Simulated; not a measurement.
Computed with DFT PBE, scalar-relativistic, plane waves, PAW. Settings: cutoff 420 eV, Γ-centred meshes spaced at most about 0.3 Å⁻¹ (2π included), Gaussian smearing. No spin polarisation in the final relaxations.

All energies are static (0 K, no zero-point motion).

Compare these two cells of SnSe, each relaxed at this level.

A.

Space group P1 (No. 1). a = 6.163 Å, b = 7.139 Å, c = 7.154 Å, α = 79.79°, β = 64.73°, γ = 64.71°
```json
{"atom": "Sn", "site": "1a", "symmetry": "1", "x": "0.3135", "y": "0.7744", "z": "0.6343"}
{"atom": "Sn", "site": "1a", "symmetry": "1", "x": "0.7189", "y": "0.2255", "z": "0.3657"}
{"atom": "Sn", "site": "1a", "symmetry": "1", "x": "0.0850", "y": "0.6338", "z": "0.2276"}
{"atom": "Sn", "site": "1a", "symmetry": "1", "x": "0.9468", "y": "0.3662", "z": "0.7723"}
{"atom": "Se", "site": "1a", "symmetry": "1", "x": "0.5522", "y": "0.6326", "z": "0.2303"}
{"atom": "Se", "site": "1a", "symmetry": "1", "x": "0.4158", "y": "0.3674", "z": "0.7697"}
{"atom": "Se", "site": "1a", "symmetry": "1", "x": "0.7827", "y": "0.7708", "z": "0.6355"}
{"atom": "Se", "site": "1a", "symmetry": "1", "x": "0.1850", "y": "0.2292", "z": "0.3645"}
```

B.

Space group I4/mcm (No. 140). a = 10.866 Å, b = 10.866 Å, c = 6.121 Å, α = 90.00°, β = 90.00°, γ = 90.00°
```csv
atom,site,symmetry,x,y,z
Sn,8h,m.2m,0.8760,0.3760,0.5000
Se,8h,m.2m,0.1313,0.3687,0.5000
```

**Question.** Which form is favoured at zero pressure, and by what margin per atom?

**Answer.** A is lower, by 39 meV/atom. A has space group P1 (No. 1), 32.2 Å³/atom and a gap of 1.00 eV on its mesh; B has space group I4/mcm (No. 140), 45.2 Å³/atom and a gap of 1.17 eV. Counting Se atoms around Sn (those within 1.25 times the shortest such distance or 1.15 times the sum of covalent radii; a plus sign parts nearer from farther groups), A has Sn 3+2 and B has Sn 2+2. In A, Sn on its first site has 3 Se at 2.77–2.88 Å and 2 Se at 3.28–3.43 Å; Sn on its second site is surrounded by 3 Se at 2.77–2.88 Å and 2 Se at 3.28–3.43 Å; around Se on its first site lie 3 Sn at 2.77–2.88 Å and 2 Sn at 3.28–3.42 Å; 5 more sites not described. In B, Sn has 2 Se at 2.78 Å and 2 Se at 3.06 Å; Se is surrounded by 2 Sn at 2.78 Å and 2 Sn at 3.06 Å. Both come from invented guesses. The part of the Crystallography Open Database at hand lists SnSe in space groups No. 62, 63, 225; no cell shown has one of them.

No dispersion correction is applied, so the spacing and binding between layers, chains or molecules are poorly described (P1, I4/mcm), and this can change margins and order among such cells. Kohn–Sham gaps at this level usually fall short of measured ones. Cells relaxed within their symmetry can be saddle points. The P1 cell of SnSe came from shaking the I4/mcm one.

Of two of the runs behind this (PBE cell relaxation; inputs of 8 atoms), the shorter took 35 s of wall time and the longer 2 min, on 4 threads of Intel Xeon Platinum 8259CL (Skylake/Cascade Lake). Launch command: `dft run input.yaml --threads 4 --pin off --max-ram 8192MiB --backend cpu --events-out ev --progress --plain --runs-dir out`. The hosts were shared with other jobs. The program was a development build.
